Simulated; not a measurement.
input.yaml

```yaml
crystal:
  lattice:
    - [0.0, 1.6607644471, 1.6607644471]
    - [1.6607644471, 0.0, 1.6607644471]
    - [1.6607644471, 1.6607644471, 0.0]
  atoms:
    - { symbol: Ni, position: [0.0, 0.0, 0.0] }
hamiltonian:
  xc: r2scan
  pseudopotentials:
    kind: paw
    paw:
      Ni: "pseudopotentials/Ni.paw"
basis:
  ecutwfc: 500
  fft_grid_basis: typed
kpoints:
  mp_grid: { grid: [25, 25, 25], shift: [0, 0, 0] }
magnetization:
  spin_polarized: false
scf:
  occupations: { method: fermi_dirac, width: 0.1 }
output:
  stress: true
```

and its output:

```
Engine: dft, x86_64-unknown-linux-gnu
Pseudopotentials: kind: paw
Pseudopotential: Ni, paw, valence charge 18, recommended cutoff 500 eV (meta_gga) 
Functional definition: r2SCAN
  parameter k0 = 0.174
  parameter k1 = 0.065
  parameter a1 = 4.9479
  exchange = r2scan_x(k0 = k0, k1 = k1, a1 = a1)
  correlation = r2scan_c
Crystal: 1 atoms, lattice volume = 9.161 Å³
Basis set: ecut = 500 eV, 259 PW (Γ), exchange–correlation on 72×72×72 points (64 copies of the dense FFT grid, shifted against one another)
Bands: 13, of which v1, the nominal top of the filled ones, is band 9 counted from 1 (8 counted from 0)
Symmetry: 48 space group operations
Space group: Fm-3m (ITA 225), of the structure as read, at distance tolerance 2.1e-5 Å
k-points: 455 of 15625
Non-local potential: Ni, projectors of the file, l = 0: 3, l = 1: 2, l = 2: 3, l = 3: 1
PAW form: soft (Blöchl's): semilocal exchange-correlation on the pseudo side does not see the compensation charge
PAW frozen core: Ni, regenerated for the run's functional (the file was generated under x = pbe(κ = 0.804, μ = 0.2195149727645171), c = pbe(β = 0.06672455060314922))
PAW one-centre angular grid: Ni, 590 points (default); XC on 160 Gauss nodes
Initial density: superposition of atomic densities (neutral atoms: chi_scale 0, normalization atom), corrected by the library's trained network
Initial wavefunctions: pseudopotential atomic-orbital guess
Functional: x = r2scan, c = r2scan; τ floored in thin density (d = 2e-4 eV/Å³)
SCF iter   1: F=—  HF=-5845.008284 eV  |F-HF|=—  |Δ(HF+E_count)|=         —  Δρ=1.95e-2  dr2=1.83e-2  dr2_τ=4.45e-2  ethr=1.77e-3  ⟨swp⟩=5.4  Hψ=32816  notcnv=0
SCF iter   2: F=—  HF=-5845.076160 eV  |F-HF|=—  |Δ(HF+E_count)|=   6.79e-2  Δρ=5.76e-3  dr2=7.90e-4  dr2_τ=2.92e-4  ethr=1.02e-4  ⟨swp⟩=2.7  Hψ=14714  notcnv=0
SCF iter   3: F=—  HF=-5845.076442 eV  |F-HF|=—  |Δ(HF+E_count)|=   2.82e-4  Δρ=9.21e-3  dr2=4.17e-3  dr2_τ=1.96e-5  ethr=4.39e-6  ⟨swp⟩=2.0  Hψ=11698  notcnv=0
SCF iter   4: F=—  HF=-5845.076196 eV  |F-HF|=—  |Δ(HF+E_count)|=   2.46e-4  Δρ=5.81e-3  dr2=1.69e-3  dr2_τ=6.17e-6  ethr=4.39e-6  ⟨swp⟩=2.0  Hψ=11582  notcnv=0
SCF iter   5: F=—  HF=-5845.075957 eV  |F-HF|=—  |Δ(HF+E_count)|=   2.39e-4  Δρ=2.29e-3  dr2=2.63e-4  dr2_τ=2.43e-6  ethr=4.39e-6  ⟨swp⟩=1.9  Hψ=8090  notcnv=0
SCF iter   6: F=—  HF=-5845.075926 eV  |F-HF|=—  |Δ(HF+E_count)|=   3.16e-5  Δρ=1.07e-3  dr2=5.80e-5  dr2_τ=3.14e-7  ethr=1.46e-6  ⟨swp⟩=1.0  Hψ=5979  notcnv=0
SCF iter   7: F=—  HF=-5845.075911 eV  |F-HF|=—  |Δ(HF+E_count)|=   1.49e-5  Δρ=1.21e-4  dr2=7.78e-7  dr2_τ=1.03e-8  ethr=3.22e-7  ⟨swp⟩=2.2  Hψ=7950  notcnv=0
SCF iter   8: F=-5845.075911 eV  HF=-5845.075911 eV  |F-HF|=7.42e-9  |Δ(HF+E_count)|=   4.66e-8  Δρ=1.61e-5  dr2=1.43e-8  dr2_τ=1.84e-10  ethr=5.56e-10  ⟨swp⟩=4.0  Hψ=27969  notcnv=0
SCF 1 converged in 8 iterations: F = -5845.075911 eV  dr2 = 1.43e-8
SCF converged after 8 iterations
Free energy (F): -5845.075911 eV
Harris-Foulkes:  -5845.075911 eV  (|F-HF|=7.42e-9)
Internal energy: -5845.003082 eV  (E = F + TS)
E sigma→0 (E₀):  -5845.039496 eV
Entropy (-TS):   -0.072829 eV (-72.829 meV/atom)
Fermi energy:    22.054451 eV
--- Per-component energies (eV) ---
  E_band       = -240.188754
  E_kinetic    = 286.013233
  E_local      = -3157.368544  (includes V_loc(G=0)·N_el)
  E_nonlocal   = 640.213813
  E_hartree    = 1330.520992
  E_xc         = -80.425893
  E_vxc        = -119.470712  (∫ρ·V_xc dr)
  E_paw        = -1643.662904  (= ΣΔE_a)
  E_vpaw       = -559.504409  (= ΣTr[D̂ρ^β])
  E_aug_tail   = 0.000234  (compensation charges beyond the density's cutoff)
  E_vtau       = 8.876774  (kinetic-family band-sum trace: ∫τ·v_τ [+ j·A + Jᵃ·Aᵃ] dr)
  E_ewald      = -3219.993945
  E_core_change = -0.300069  (= ΣΔE_core)
  E_smearing   = -0.072829  (= −TS)
  E_closure    = -0.000000  (closes the sum)
  Σ components = -5845.075911   (vs F -5845.075911, Δ=0.00e0)
--- Stress (GPa, compression-positive) ---
       39.970845       0.000000       0.000000
       -0.000000      39.970845       0.000000
       -0.000000      -0.000000      39.970845
  P = ⅓ Tr σ = 39.9708 GPa (399.708 kbar)
```

Timing: the r2SCAN equation of state behind this took 10 s on one thread (processor not recorded). The program was a development build.
